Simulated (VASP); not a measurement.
# Ga: training a machine-learned force field on the fly

Ga, Cmce (no. 64), 32 atoms in the cell. PBE, on-the-fly training of a machine-learned force field; PAW potentials Ga (PBE set).

Ensemble: NpT.

## Input

INCAR.step1:
```
ALGO     = Fast           # electronic algorithm
EDIFF    = 1E-5           # SCF threshold, eV
ENCUT    = 260            # plane-wave cutoff, eV
GGA      = PE             # functional
IBRION   = 0              # ionic algorithm
ISIF     = 3              # what is computed and relaxed
ISMEAR   = -1             # smearing method
ISYM     = 0            
KPAR     = 4            
LANGEVIN_GAMMA= 10           
LANGEVIN_GAMMA_L= 10           
LASPH    = True           # aspherical terms in the spheres
LCHARG   = False          # write CHGCAR
LREAL    = Auto         
LWAVE    = False          # write WAVECAR
MDALGO   = 3            
ML_LMLFF = True         
ML_MODE  = train        
NCORE    = 2            
NELM     = 60             # most SCF steps
NSW      = 4000           # ionic steps
PMASS    = 100          
POTIM    = 3.0            # step
PREC     = Normal         # precision mode
RANDOM_SEED= 484573 0 0   
SIGMA    = 0.05           # smearing width, eV
TEBEG    = 68           
TEEND    = 295           
```

INCAR.step2:
```
ALGO     = Fast           # electronic algorithm
EDIFF    = 1E-5           # SCF threshold, eV
ENCUT    = 260            # plane-wave cutoff, eV
GGA      = PE             # functional
ISMEAR   = -1             # smearing method
ISYM     = 0            
KPAR     = 4            
LASPH    = True           # aspherical terms in the spheres
LCHARG   = False          # write CHGCAR
LREAL    = Auto         
LWAVE    = False          # write WAVECAR
ML_LMLFF = True         
ML_MODE  = refit        
NCORE    = 2            
NELM     = 60             # most SCF steps
PREC     = Normal         # precision mode
SIGMA    = 0.05           # smearing width, eV
```

KPOINTS:
```
k-points
0
Monkhorst-Pack
  2 2 2
```

POSCAR:
```
Ga
1.0
    4.5230000000     -7.6610000000      0.0000000000
    4.5230000000      7.6610000000      0.0000000000
    0.0000000000      0.0000000000      9.0480000000
Ga
32
Direct
    0.1725500000      0.3274500000      0.2095000000
    0.1725500000      0.3274500000      0.7095000000
    0.1725500000      0.8274500000      0.2095000000
    0.1725500000      0.8274500000      0.7095000000
    0.6725500000      0.3274500000      0.2095000000
    0.6725500000      0.3274500000      0.7095000000
    0.6725500000      0.8274500000      0.2095000000
    0.6725500000      0.8274500000      0.7095000000
    0.0774500000      0.4225500000      0.4595000000
    0.0774500000      0.4225500000      0.9595000000
    0.0774500000      0.9225500000      0.4595000000
    0.0774500000      0.9225500000      0.9595000000
    0.5774500000      0.4225500000      0.4595000000
    0.5774500000      0.4225500000      0.9595000000
    0.5774500000      0.9225500000      0.4595000000
    0.5774500000      0.9225500000      0.9595000000
    0.3274500000      0.1725500000      0.2905000000
    0.3274500000      0.1725500000      0.7905000000
    0.3274500000      0.6725500000      0.2905000000
    0.3274500000      0.6725500000      0.7905000000
    0.8274500000      0.1725500000      0.2905000000
    0.8274500000      0.1725500000      0.7905000000
    0.8274500000      0.6725500000      0.2905000000
    0.8274500000      0.6725500000      0.7905000000
    0.4225500000      0.0774500000      0.0405000000
    0.4225500000      0.0774500000      0.5405000000
    0.4225500000      0.5774500000      0.0405000000
    0.4225500000      0.5774500000      0.5405000000
    0.9225500000      0.0774500000      0.0405000000
    0.9225500000      0.0774500000      0.5405000000
    0.9225500000      0.5774500000      0.0405000000
    0.9225500000      0.5774500000      0.5405000000
```

Commands (each step's output is kept before the next begins):
```
cat potpaw_PBE.64/Ga/POTCAR > POTCAR
cp INCAR.step1 INCAR
mpirun -np 8 vasp_std > vasp.out
cp ML_ABN ../ML_AB1
cp ML_FFN ../ML_FFB
cp ML_ABN ML_AB
cp INCAR.step2 INCAR
mpirun -np 8 vasp_std > vasp.out
cp ML_FFN ../ML_FF
```

## Result

- Force error on the training data (eV/Å): 0.0348
- Energy error on the training data (eV/atom): 0.00104
- Steps with first-principles forces: 163
- Steps in all: 4000

Stages of the training:

| From (K) | To (K) | Steps | With first-principles forces | Force error (eV/Å) |
|---|---|---|---|---|
| 68 | 295 | 4000 | 163 | 0.0365 |

The force field was trained in 4000 steps, 163 of them with a first-principles calculation.

VASP 6.6.1 took 1136 s on 8 cores (Intel Xeon Platinum 8559C (Emerald Rapids)), a shared host.
